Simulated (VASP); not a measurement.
# HfB2 (P6/mmm) in VASP: a series of runs

One crystal, HfB2, is run at these levels: PBE; tasks: relaxation of cell and atoms, electrostatic potential.

Program: VASP 6.6.1. These are calculated values, not measurements. Logs are shortened: lines on timing, memory, paths and dates and some standing lists are left out, and cuts for length are marked.

## 1. Starting point

It takes space group P6/mmm (No. 191, hexagonal). The conventional cell has a = 3.130 Å, b = 3.130 Å, c = 3.460 Å, α = 90.00°, β = 90.00°, γ = 120.00°. Around Hf (site symmetry 6/mmm) lie 12 B at 2.50 Å. B (site symmetry -6m2) is surrounded by 3 B at 1.81 Å.

The cell was built by a generator and needn't be a form met in nature.

## 2. Relaxation of cell and atoms, PBE

Input file INCAR:

```
ALGO     = Normal         # electronic algorithm
EDIFF    = 1E-6           # SCF threshold, eV
EDIFFG   = -0.005         # ionic threshold
ENCUT    = 600            # plane-wave cutoff, eV
GGA      = PE             # functional
IBRION   = 2              # ionic algorithm
ISIF     = 3              # what is computed and relaxed
ISMEAR   = 1              # smearing method
LASPH    = T              # aspherical terms in the spheres
LCHARG   = F              # write CHGCAR
LREAL    = F              # projectors in reciprocal space
LWAVE    = F              # write WAVECAR
NELM     = 120            # most SCF steps
NSW      = 60             # ionic steps
PREC     = Accurate       # precision mode
SIGMA    = 0.1            # smearing width, eV
```

Input file KPOINTS:

```
k-points
0
Gamma
  16 16 12
```

Input file POSCAR:

```
HfB2
1.0
    3.1300000000      0.0000000000      0.0000000000
   -1.5650000000      2.7106595100      0.0000000000
    0.0000000000      0.0000000000      3.4600000000
Hf B
1 2
Direct
    0.0000000000      0.0000000000      0.0000000000
    0.3333333300      0.6666666700      0.5000000000
    0.6666666700      0.3333333300      0.5000000000
```

Potentials or basis: VASP PAW PBE potentials, release 64 (Hf_pv, B).

Launch:

```sh
cat potpaw_PBE.64/Hf_pv/POTCAR potpaw_PBE.64/B/POTCAR > POTCAR
mpirun -np 1 vasp_std > vasp.out
```

OUTCAR:

```text
EDIFF = 1E-6
   EDIFFG = -0.005
   ENCUT = 600
   GGA = PE
   IBRION = 2
   ISIF = 3
   ISMEAR = 1
   LASPH = T
   LREAL = F
   NELM = 120
   NSW = 60
   PREC = Accurate

 ion  position               nearest neighbor table
   1  0.000  0.000  0.000-   2 2.50   3 2.50   2 2.50   3 2.50   2 2.50   2 2.50   3 2.50   3 2.50
                             3 2.50   3 2.50   2 2.50   2 2.50
   2  0.333  0.667  0.500-   3 1.81   3 1.81   3 1.81   1 2.50   1 2.50   1 2.50   1 2.50   1 2.50
                             1 2.50
   3  0.667  0.333  0.500-   2 1.81   2 1.81   2 1.81   1 2.50   1 2.50   1 2.50   1 2.50   1 2.50
                             1 2.50

  LATTYP: Found a hexagonal cell.
 ALAT       =     3.1300000000
 C/A-ratio  =     1.1054313099

  Lattice vectors:

 A1 = (   3.1300000000,   0.0000000000,   0.0000000000)
 A2 = (  -1.5650000000,   2.7106595100,   0.0000000000)
 A3 = (   0.0000000000,   0.0000000000,   3.4600000000)

Analysis of symmetry for initial positions (statically):
=====================================================================
 Subroutine PRICEL returns:
 Original cell was already a primitive cell.

 Routine SETGRP: Setting up the symmetry group for a
 hexagonal supercell.

 Subroutine GETGRP returns: Found 24 space group operations
 (whereof 24 operations were pure point group operations)
 out of a pool of 24 trial point group operations.

The static configuration has the point symmetry D_6h.

Analysis of symmetry for dynamics (positions and initial velocities):
=====================================================================
 Subroutine PRICEL returns:
 Original cell was already a primitive cell.

 Routine SETGRP: Setting up the symmetry group for a
 hexagonal supercell.

 Subroutine GETGRP returns: Found 24 space group operations
 (whereof 24 operations were pure point group operations)
 out of a pool of 24 trial point group operations.

The dynamic configuration has the point symmetry D_6h.

 Subroutine INISYM returns: Found 24 space group operations
 (whereof 24 operations are pure point group operations),
 and found     1 'primitive' translations

----------------------------------------------------------------------------------------

                                     Primitive cell

  volume of cell :      29.3559

  direct lattice vectors                    reciprocal lattice vectors
     3.130000000  0.000000000  0.000000000     0.319488818  0.184456955  0.000000000
    -1.565000000  2.710659510  0.000000000     0.000000000  0.368913911  0.000000000
     0.000000000  0.000000000  3.460000000     0.000000000  0.000000000  0.289017341

  length of vectors
     3.130000000  3.129999997  3.460000000     0.368913910  0.368913911  0.289017341

  position of ions in fractional coordinates (direct lattice)
     0.000000000  0.000000000  0.000000000
     0.333333330  0.666666670  0.500000000
     0.666666670  0.333333330  0.500000000

  ion indices of the primitive-cell ions
   primitive index   ion index
                 1           1
                 2           2
                 3           3

----------------------------------------------------------------------------------------

 KPOINTS: k-points

Automatic generation of k-mesh.
 Grid dimensions read from file:
 generate k-points for:   16   16   12

 Generating k-lattice:

  Cartesian coordinates                     Fractional coordinates (reciprocal lattice)
     0.019968051  0.011528560  0.000000000     0.062500000  0.000000000  0.000000000
     0.000000000  0.023057119  0.000000000     0.000000000  0.062500000  0.000000000
     0.000000000  0.000000000  0.024084778     0.000000000  0.000000000  0.083333333

  Length of vectors
     0.023057119  0.023057119  0.024084778

  Shift w.r.t. Gamma in fractional coordinates (k-lattice)
     0.000000000  0.000000000  0.000000000

 Subroutine IBZKPT returns following result:
 ===========================================

 Found    210 irreducible k-points:

 Following reciprocal coordinates:
            Coordinates               Weight
  0.000000  0.000000  0.000000      1.000000
  0.062500 -0.000000  0.000000      6.000000
  0.125000 -0.000000  0.000000      6.000000
  0.187500 -0.000000  0.000000      6.000000
  0.250000 -0.000000  0.000000      6.000000
  0.312500  0.000000  0.000000      6.000000
[... 16 lines left out ...]
  0.187500  0.187500  0.000000      6.000000
  0.250000  0.187500  0.000000     12.000000
 [... further k-points ...]
   k-points           NKPTS =    210   k-points in BZ     NKDIM =    210   number of bands    NBANDS=     12
   number of dos      NEDOS =    301   number of ions     NIONS =      3
   total plane-waves  NPLWV =  21952
   dimension x,y,z NGX =    28 NGY =   28 NGZ =   28
   dimension x,y,z NGXF=    56 NGYF=   56 NGZF=   56
   ions per type =               1   2
   NGX,Y,Z   is equivalent  to a cutoff of  14.87, 14.87, 13.45 a.u.
   NGXF,Y,Z  is equivalent  to a cutoff of  29.74, 29.74, 26.91 a.u.
 SYSTEM =  unknown system
   PREC   = accura    normal or accurate (medium, high low for compatibility)
   ISTART =      0    job   : 0-new  1-cont  2-samecut
   ICHARG =      2    charge: 1-file 2-atom 10-const
   ISPIN  =      1    spin polarized calculation?
   LNONCOLLINEAR =      F non collinear calculations
   LSORBIT =      F    spin-orbit coupling
   LASPH  =      T    aspherical Exc in radial PAW
   ENCUT  =  600.0 eV  44.10 Ry    6.64 a.u.   6.25  6.25  6.91*2*pi/ulx,y,z
   NELM   =    120;   NELMIN=  2; NELMDL= -5     # of ELM steps
   EDIFF  = 0.1E-05   stopping-criterion for ELM
   LREAL  =      F    real-space projection
   EDIFFG = -.5E-02   stopping-criterion for IOM
   NSW    =     60    number of steps for IOM
   IBRION =      2    ionic relax: 0-MD 1-quasi-New 2-CG
   NFREE  =      1    steps in history (QN), initial steepest desc. (CG)
   ISIF   =      3    stress and relaxation
   ISYM   =      2    0-nonsym 1-usesym 2-fastsym
   POTIM  = 0.5000    time-step for ionic-motion
   TEBEG  =    0.0;   TEEND  =   0.0 temperature during run
   PSTRESS=    0.0 pullay stress
   NELECT =      16.0000    total number of electrons
   NUPDOWN=      -1.0000    fix difference up-down
   EMIN   =  10.00;   EMAX   =-10.00  energy-range for DOS
   EFERMI =   0.00;   METHOD = LEGACY
   ISMEAR =     1;   SIGMA  =   0.10  broadening in eV -4-tet -1-fermi 0-gaus
   EFERMI_NEDOS =   21; number of points for ismear=-14 and -15
   IALGO  =     38    algorithm
   IMIX   =      4    mixing-type and parameters
     AMIX     =   0.40;   BMIX     =  1.00
     AMIX_MAG =   1.60;   BMIX_MAG =  1.00
  volume/ion in A,a.u.               =       9.79        66.03
  Fermi-wavevector in a.u.,A,eV,Ry     =   1.337262  2.527058 24.330869  1.788268
  Thomas-Fermi vector in A             =   2.465824
   LORBIT       =      0    0 simple, 1 ext, 2 COOP (PROOUT), +10 PAW based schemes
   GGA     = PE    functional components
   LHFCALC =     F    Hartree Fock is set to
   AEXX    =    0.0000 exact exchange contribution
   IVDW    =     0    specifies the selected vdW correction
   LEPSILON=     F    determine dielectric tensor
   LRPA    =     F    only Hartree local field effects (RPA)
 conjugate gradient relaxation of ions
 non-spin polarized calculation
 Methfessel and Paxton  Order N= 1 SIGMA  =   0.10
  energy-cutoff  :      600.00
  volume of cell :       29.36
 maximum number of plane-waves:       998
 NGX is ok and might be reduce to    28
   NGX = 13   NGY = 13   NGZ = 13

--------------------------------------- Ionic step        1  -------------------------------------------

 number of electron      16.0000000 magnetization

 Free energy of the ion-electron system (eV)
  ---------------------------------------------------
  ext. energy  EPLUGINS =         0.00000000
  ---------------------------------------------------
  free energy    TOTEN  =       -26.39659923 eV

  energy without entropy =      -26.39645251  energy(sigma->0) =      -26.39655032

------------------------ aborting loop because EDIFF is reached ----------------------------------------

  FORCE on cell =-STRESS in cart. coord.  units (eV):
  Direction    XX          YY          ZZ          XY          YZ          ZX
  --------------------------------------------------------------------------------------
  -------------------------------------------------------------------------------------
  Total        0.6999080      0.6999080      0.8552639      0.0000000      0.0000000     -0.0000000
  in kB       38.1993629     38.1993628     46.6783328      0.0000000      0.0000000     -0.0000000
  external PRESSURE =      41.0256862 kB  Pullay stress =       0.0000000 kB
[... 244 lines left out ...]
  energy  without entropy=      -26.4025811792  energy(sigma->0) =      -26.40266870

--------------------------------------- Ionic step        8  -------------------------------------------

 number of electron      15.9999999 magnetization

 Free energy of the ion-electron system (eV)
  ---------------------------------------------------
  ext. energy  EPLUGINS =         0.00000000
  ---------------------------------------------------
  free energy    TOTEN  =       -26.40271554 eV

  energy without entropy =      -26.40258444  energy(sigma->0) =      -26.40267184

 E-fermi :   7.7009     XC(G=0): -12.5789

 val. band max:        7.6791490947   @ k =   0.1875   0.1875   0.0833
 cond. band min:       7.7043419134   @ k =   0.0625   0.0625   0.5000
 fundamental gap:      0.0251928187
 Fermi energy:         7.7008550061

 k-point     1 :       0.0000    0.0000    0.0000
  band No.  band energies     occupation
      1     -23.0066      2.00000
      2     -22.5119      2.00000
      3     -22.5119      2.00000
      4      -6.0932      2.00000
      5       4.6423      2.00000
      6       4.7568      2.00000
      7       4.7568      2.00000
      8       4.8473      2.00000
      9      11.6490      0.00000
     10      11.6490      0.00000
     11      12.2718      0.00000
     12      12.2718      0.00000
[... 331 lines left out ...]
 k-point    24 :       0.2500    0.1875    0.0000
  band No.  band energies     occupation
      1     -23.0972      2.00000
      2     -22.8905      2.00000
      3     -22.7588      2.00000
      4      -3.3732      2.00000
      5       0.7687      2.00000
      6       2.3453      2.00000
      7       3.9184      2.00000
      8       7.1868      2.00000
      9       7.7766      0.04306
     10       9.0153     -0.00000
     11      13.6852      0.00000
     12      14.3662      0.00000

 [... further k-points ...]
[... 5 lines left out ...]
  --------------------------------------------------------------------------------------
  -------------------------------------------------------------------------------------
  Total        0.0025979      0.0025979      0.0026992      0.0000000      0.0000000     -0.0000000
  in kB        0.1395474      0.1395474      0.1449882      0.0000000      0.0000000     -0.0000000
  external PRESSURE =       0.1413610 kB  Pullay stress =       0.0000000 kB
[... 18 lines left out ...]
  FREE ENERGIE OF THE ION-ELECTRON SYSTEM (eV)
  ---------------------------------------------------
  free  energy   TOTEN  =       -26.4027155357 eV

  energy  without entropy=      -26.4025844353  energy(sigma->0) =      -26.40267184

 reached required accuracy - stopping structural energy minimisation
```

It took 3.9 min on 1 thread of Intel Xeon Platinum 8375C at 2.90GHz (Ice Lake), shared host; peak memory 0.25 GiB.

Results:

```
Free energy                            : -26.4027 eV
Relaxed volume                         : 9.94 Å³/atom
Relaxed cell                           : a = 3.143 Å, b = 3.143 Å, c = 3.487 Å, α = 90.00°, β = 90.00°, γ = 120.00°
Space group after relaxing (to 0.05 Å) : P6/mmm (No. 191)
Energy gained by relaxing              : 2.0 meV/atom
Ionic steps                            : 8
Pressure after relaxing                : 0.0 GPa
Band gap on the k mesh                 : none (metal or under the smearing width)
```

Step by step:
```tsv
step	energy change (eV)	largest force (eV/Å)	pressure (GPa)	volume (Å³)
1	0.0000	0.0000	4.10	29.36
2	0.0034	0.0000	-4.92	30.43
3	-0.0060	0.0000	-0.02	29.83
4	-0.0060	0.0000	-0.12	29.84
5	-0.0061	0.0000	-0.09	29.84
6	-0.0061	0.0000	-0.09	29.84
7	-0.0061	0.0000	0.08	29.82
8	-0.0061	0.0000	0.01	29.83
```

Final structure:
```
CELL_PARAMETERS angstrom
3.14290 0.00000 0.00000
-1.57145 2.72183 0.00000
0.00000 0.00000 3.48673
ATOMIC_POSITIONS crystal
Hf 0.00000 0.00000 0.00000
B 0.33333 0.66667 0.50000
B 0.66667 0.33333 0.50000
```

[end of part 1 of 2]
